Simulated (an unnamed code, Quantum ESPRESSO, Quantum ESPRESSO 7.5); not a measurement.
**Na chain with one B atom in line: ballistic transmission**

How well does the junction conduct in the ballistic limit? It is: Na chain with one B atom in line.

Calculated with Quantum ESPRESSO 7.5; plane-wave DFT, PBE, GBRV ultrasoft pseudopotentials (cross-check by the unnamed code with PAW datasets).

## 1. Set-up

The cell holds 13 atoms: 12 Na and 1 B. Its edges and angles: a = 7.500 Å, b = 7.500 Å, c = 40.950 Å, α = 90.0°, β = 90.0°, γ = 90.0°. Regions: left lead, 6 atoms (6 Na); channel, 1 atom (1 B); right lead, 6 atoms (6 Na). Vacuum lies along a and b. The structure is stacked along c, and the current runs across the ab planes.

## 2. SCF with pw.x

One periodic cell holds a stretch of lead, the junction and more lead; the atoms stay as built.

Contents of scf.in:

```
&control
  prefix = 'scf'
  outdir = './out'
  pseudo_dir = './pseudo'
  calculation = 'scf'
  tprnfor = .true.
/
&system
  ibrav = 0
  nat = 13
  ntyp = 2
  ecutwfc = 34
  ecutrho = 170
  occupations = 'smearing'
  smearing = 'mv'
  degauss = 0.01
/
&electrons
  conv_thr = 1e-07
  mixing_beta = 0.25
  electron_maxstep = 120
  mixing_mode = 'local-TF'
/
ATOMIC_SPECIES
  Na  22.9898  na_pbe_v1.5.uspp.F.UPF
  B   10.8100  b_pbe_v1.4.uspp.F.UPF
CELL_PARAMETERS angstrom
  7.50000000000000 0.00000000000000 0.00000000000000
  0.00000000000000 7.50000000000000 0.00000000000000
  0.00000000000000 0.00000000000000 40.95020000000000
ATOMIC_POSITIONS crystal
  Na  0.500000000000 0.500000000000 0.000000000000
  Na  0.500000000000 0.500000000000 0.080585687005
  Na  0.500000000000 0.500000000000 0.161171374010
  Na  0.500000000000 0.500000000000 0.241757061016
  Na  0.500000000000 0.500000000000 0.322342748021
  Na  0.500000000000 0.500000000000 0.402928435026
  B   0.500000000000 0.500000000000 0.459707156497
  Na  0.500000000000 0.500000000000 0.516485877969
  Na  0.500000000000 0.500000000000 0.597071564974
  Na  0.500000000000 0.500000000000 0.677657251979
  Na  0.500000000000 0.500000000000 0.758242938984
  Na  0.500000000000 0.500000000000 0.838828625990
  Na  0.500000000000 0.500000000000 0.919414312995
K_POINTS automatic
  1 1 3 0 0 0
```

Started as:

```sh
$ OMP_NUM_THREADS=1 mpirun -n 4 pw.x -nk 1 -in scf.in > scf.out
```

Log:

```text
Program PWSCF v.7.5 starts
[citation notice left out]

     Parallel version (MPI & OpenMP), running on       4 processor cores
     Number of MPI processes:                 4
     Threads/MPI process:                     1

     MPI processes distributed on     1 nodes
[...]
Current dimensions of program PWSCF are:
     Max number of different atomic species (ntypx) = 10
     Max number of k-points (npk) =  40000
     Max angular momentum in pseudopotentials (lmaxx) =  4
     Message from routine setup:
     using ibrav=0 with symmetry is DISCOURAGED, use correct ibrav instead

     R & G space division:  proc/nbgrp/npool/nimage =       4
     Subspace diagonalization in iterative solution of the eigenvalue problem:
     a serial algorithm will be used

     Parallelization info
     --------------------
     sticks:   dense  smooth     PW     G-vecs:    dense   smooth      PW
     Min         677     544    138               145479   104058   13200
     Max         678     545    139               145510   104077   13211
     Sum        2709    2177    553               581957   416263   52825

     Using Slab Decomposition

     bravais-lattice index     =            0
     lattice parameter (alat)  =      14.1729  a.u.
     unit-cell volume          =   15544.4427 (a.u.)^3
     number of atoms/cell      =           13
     number of atomic types    =            2
     number of electrons       =       111.00
     number of Kohn-Sham states=           67
     kinetic-energy cutoff     =      34.0000  Ry
     charge density cutoff     =     170.0000  Ry
     scf convergence threshold =      1.0E-07
     mixing beta               =       0.2500
     number of iterations used =            8  local-TF  mixing
     Exchange-correlation=  SLA  PW   PBX  PBC
                           (   1   4   3   4   0   0   0)

     celldm(1)=  14.172946  celldm(2)=   0.000000  celldm(3)=   0.000000
     celldm(4)=   0.000000  celldm(5)=   0.000000  celldm(6)=   0.000000

     crystal axes: (cart. coord. in units of alat)
               a(1) = (   1.000000   0.000000   0.000000 )
               a(2) = (   0.000000   1.000000   0.000000 )
               a(3) = (   0.000000   0.000000   5.460027 )

     reciprocal axes: (cart. coord. in units 2 pi/alat)
               b(1) = (  1.000000  0.000000  0.000000 )
               b(2) = (  0.000000  1.000000  0.000000 )
               b(3) = (  0.000000  0.000000  0.183149 )

     PseudoPot. # 1 for Na read from file:
     ./pseudo/na_pbe_v1.5.uspp.F.UPF
     Pseudo is Ultrasoft, Zval =  9.0
     Generated by new atomic code, or converted to UPF format
     Using radial grid of  819 points,  5 beta functions with:
                l(1) =   0
                l(2) =   0
                l(3) =   1
                l(4) =   1
                l(5) =   2
     Q(r) pseudized with  8 coefficients,  rinner =    1.250   1.250   1.250
                                                       1.250   1.250

     PseudoPot. # 2 for B  read from file:
     ./pseudo/b_pbe_v1.4.uspp.F.UPF
     Pseudo is Ultrasoft + core correction, Zval =  3.0
     Generated by new atomic code, or converted to UPF format
     Using radial grid of  781 points,  4 beta functions with:
                l(1) =   0
                l(2) =   0
                l(3) =   1
                l(4) =   1
     Q(r) pseudized with  8 coefficients,  rinner =    1.100   1.100   1.100

     atomic species   valence    mass     pseudopotential
     Na                9.00    22.98980     Na( 1.00)
     B                 3.00    10.81000     B ( 1.00)

      8 Sym. Ops. (no inversion) found

   Cartesian axes

     site n.     atom                  positions (alat units)
         1        Na     tau(   1) = (   0.5000000   0.5000000   0.0000000  )
         2        Na     tau(   2) = (   0.5000000   0.5000000   0.4400000  )
         3        Na     tau(   3) = (   0.5000000   0.5000000   0.8800000  )
         4        Na     tau(   4) = (   0.5000000   0.5000000   1.3200000  )
         5        Na     tau(   5) = (   0.5000000   0.5000000   1.7600000  )
         6        Na     tau(   6) = (   0.5000000   0.5000000   2.2000000  )
         7        B      tau(   7) = (   0.5000000   0.5000000   2.5100133  )
         8        Na     tau(   8) = (   0.5000000   0.5000000   2.8200267  )
         9        Na     tau(   9) = (   0.5000000   0.5000000   3.2600267  )
        10        Na     tau(  10) = (   0.5000000   0.5000000   3.7000267  )
        11        Na     tau(  11) = (   0.5000000   0.5000000   4.1400267  )
        12        Na     tau(  12) = (   0.5000000   0.5000000   4.5800267  )
        13        Na     tau(  13) = (   0.5000000   0.5000000   5.0200267  )

     number of k points=     2  Marzari-Vanderbilt smearing, width (Ry)=  0.0100
                       cart. coord. in units 2pi/alat
        k(    1) = (   0.0000000   0.0000000   0.0000000), wk =   0.6666667
        k(    2) = (   0.0000000   0.0000000   0.0610498), wk =   1.3333333

     Dense  grid:   581957 G-vectors     FFT dimensions: (  60,  60, 324)

     Smooth grid:   416263 G-vectors     FFT dimensions: (  54,  54, 288)

     Estimated max dynamical RAM per process >     470.52 MB

     Estimated total dynamical RAM >       1.84 GB

     Initial potential from superposition of free atoms

     starting charge     110.9242, renormalised to     111.0000

     negative rho (up, down):  1.301E-05 0.000E+00
     Starting wfcs are   64 randomized atomic wfcs +    3 random wfcs

     total cpu time spent up to now is        1.9 secs

     per-process dynamical memory:   153.5 Mb

     Self-consistent Calculation

     iteration #  1     ecut=    34.00 Ry     beta= 0.25
     Davidson diagonalization with overlap
     ethr =  1.00E-02,  avg # of iterations =  6.5

     negative rho (up, down):  1.601E-05 0.000E+00

     total cpu time spent up to now is        6.8 secs

     total energy              =   -1149.51964924 Ry
     estimated scf accuracy    <       9.66499015 Ry

     iteration #  2     ecut=    34.00 Ry     beta= 0.25
[...]
negative rho (up, down):  2.903E-08 0.000E+00

[...]
total energy              =   -1149.71235430 Ry
     estimated scf accuracy    <       0.16780068 Ry

     iteration #  3     ecut=    34.00 Ry     beta= 0.25
[...]
total energy              =   -1149.71256895 Ry
     estimated scf accuracy    <       0.04598828 Ry

     iteration #  4     ecut=    34.00 Ry     beta= 0.25
[...]
c_bands:  1 eigenvalues not converged
[...]
total energy              =   -1149.71238426 Ry
     estimated scf accuracy    <       0.02627224 Ry

     iteration #  5     ecut=    34.00 Ry     beta= 0.25
[...]
total energy              =   -1149.71345759 Ry
     estimated scf accuracy    <       0.00204884 Ry

     iteration #  6     ecut=    34.00 Ry     beta= 0.25
[...]
c_bands:  1 eigenvalues not converged
[...]
total energy              =   -1149.71347603 Ry
     estimated scf accuracy    <       0.00342997 Ry

     iteration #  7     ecut=    34.00 Ry     beta= 0.25
[...]
total energy              =   -1149.71362959 Ry
     estimated scf accuracy    <       0.00078900 Ry

     iteration #  8     ecut=    34.00 Ry     beta= 0.25
[...]
total energy              =   -1149.71353802 Ry
     estimated scf accuracy    <       0.00099514 Ry

     iteration #  9     ecut=    34.00 Ry     beta= 0.25
[...]
total energy              =   -1149.71357898 Ry
     estimated scf accuracy    <       0.00372430 Ry

     iteration # 10     ecut=    34.00 Ry     beta= 0.25
[...]
total energy              =   -1149.71367707 Ry
     estimated scf accuracy    <       0.00029352 Ry

     iteration # 11     ecut=    34.00 Ry     beta= 0.25
[...]
total energy              =   -1149.71368994 Ry
     estimated scf accuracy    <       0.00000190 Ry

     iteration # 12     ecut=    34.00 Ry     beta= 0.25
[...]
total energy              =   -1149.71369213 Ry
     estimated scf accuracy    <       0.00004197 Ry

     iteration # 13     ecut=    34.00 Ry     beta= 0.25
[...]
total energy              =   -1149.71369386 Ry
     estimated scf accuracy    <       0.00000046 Ry

     iteration # 14     ecut=    34.00 Ry     beta= 0.25
[...]
total energy              =   -1149.71369475 Ry
     estimated scf accuracy    <       0.00000028 Ry

     iteration # 15     ecut=    34.00 Ry     beta= 0.25
[...]
End of self-consistent calculation

          k = 0.0000 0.0000 0.0000 ( 51975 PWs)   bands (ev):

   -55.7065 -55.7064 -55.6703 -55.6702 -55.6458 -55.6442 -55.6155 -55.6155
   -55.5685 -55.5684 -55.0972 -55.0972 -27.6293 -27.6293 -27.6226 -27.6226
   -27.6225 -27.6225 -27.6040 -27.5987 -27.5861 -27.5861 -27.5861 -27.5861
   -27.5719 -27.5621 -27.5621 -27.5589 -27.5589 -27.5471 -27.5312 -27.5308
   -27.5308 -27.5307 -27.5307 -27.5307 -27.4935 -27.4934 -27.4829 -27.4829
   -27.4828 -27.4828 -27.0388 -27.0388 -27.0385 -27.0385 -27.0035 -27.0025
    -7.8086  -3.0771  -3.0401  -2.8869  -2.8441  -2.5336  -2.4534  -2.1197
    -2.1197  -2.0302  -1.8732  -1.3488  -1.1261  -0.5524  -0.2972   0.0393
     0.0395   0.0989   0.0991

          k = 0.0000 0.0000 0.0610 ( 52096 PWs)   bands (ev):

   -55.7065 -55.7064 -55.6703 -55.6703 -55.6459 -55.6442 -55.6156 -55.6155
   -55.5685 -55.5684 -55.0972 -55.0972 -27.6294 -27.6293 -27.6226 -27.6226
   -27.6225 -27.6225 -27.6041 -27.5988 -27.5862 -27.5862 -27.5861 -27.5861
   -27.5719 -27.5622 -27.5622 -27.5590 -27.5590 -27.5471 -27.5313 -27.5309
   -27.5309 -27.5308 -27.5308 -27.5308 -27.4935 -27.4935 -27.4830 -27.4830
   -27.4829 -27.4829 -27.0389 -27.0389 -27.0386 -27.0386 -27.0035 -27.0026
    -7.8086  -3.0850  -3.0143  -2.9466  -2.7658  -2.6339  -2.3385  -2.1485
    -2.1197  -2.1197  -1.7533  -1.4702  -1.0015  -0.6710  -0.2047   0.0377
     0.0380   0.1047   0.1060

     the Fermi energy is    -2.1861 ev

!    total energy              =   -1149.71369580 Ry
     estimated scf accuracy    <       0.00000003 Ry
     smearing contrib. (-TS)   =      -0.00400202 Ry
     internal energy E=F+TS    =   -1149.70969378 Ry

     The total energy is F=E-TS. E is the sum of the following terms:
     one-electron contribution =   -1555.93566511 Ry
     hartree contribution      =     766.64136872 Ry
     xc contribution           =    -173.55720323 Ry
     ewald contribution        =    -186.85819416 Ry

     convergence has been achieved in  15 iterations

     Forces acting on atoms (cartesian axes, Ry/au):

     atom    1 type  1   force =     0.00000000    0.00000000   -0.00102135
     atom    2 type  1   force =     0.00000000    0.00000000    0.00107865
     atom    3 type  1   force =     0.00000000    0.00000000   -0.00133732
     atom    4 type  1   force =     0.00000000    0.00000000    0.00189416
     atom    5 type  1   force =     0.00000000    0.00000000   -0.00360451
     atom    6 type  1   force =     0.00000000    0.00000000   -0.04098286
     atom    7 type  2   force =     0.00000000    0.00000000   -0.00003577
     atom    8 type  1   force =     0.00000000    0.00000000    0.04103778
     atom    9 type  1   force =     0.00000000    0.00000000    0.00361368
     atom   10 type  1   force =     0.00000000    0.00000000   -0.00189082
     atom   11 type  1   force =     0.00000000    0.00000000    0.00133217
     atom   12 type  1   force =     0.00000000    0.00000000   -0.00109066
     atom   13 type  1   force =     0.00000000    0.00000000    0.00100685

     Total force =     0.058351     Total SCF correction =     0.000300

[...]
=------------------------------------------------------------------------------=
   JOB DONE.
=------------------------------------------------------------------------------=
```

Run time: 73 s. Hardware: 4 MPI ranks of Arm Neoverse V2, shared host; peak memory 1.9 GiB.

This step gave:

```
free energy  : -15642.6517 eV
Fermi energy : -2.186 eV
```

The program's own clock; routines nest. Time by routine:

| routine | wall time (s) | calls |
| --- | --- | --- |
| PWSCF | 72.4 | 1 |
| electrons | 69.3 | 1 |
| c_bands | 43.67 | 15 |
| cegterg | 42.82 | 30 |
| h_psi | 29.11 | 200 |
| fftw | 25.03 | 11356 |
| vloc_psi | 22.04 | 200 |
| sum_band | 11.62 | 15 |
| mix_rho | 7.81 | 15 |
| calbec | 5.23 | 238 |
| newd | 4.95 | 16 |
| ffts | 4.86 | 1499 |
| h_psi:calbec | 3.45 | 200 |
| add_vuspsi | 3.44 | 200 |

The run needed 15 iterations to bring the estimated error under 1e-07 Ry; the largest force on any atom, held or free, is 1.06 eV/Å.

(Part 1 of 4 ends here.)

[Logs are printed without paths, hosts, clocks, repeated set-up lines and the standing remarks that a program may print on its own settings, such as how far it seeks lower states.]

[Hosts, paths, dates, database ids (printed as entryN), source tags and the programs' standing remarks are cut or masked in the printed files.]

[Maps of the electrostatic potential energy from the unnamed code leave out the sawtooth potential of an applied field or a dipole correction, so their vacuum need not be flat; planar profiles and work functions include it.]
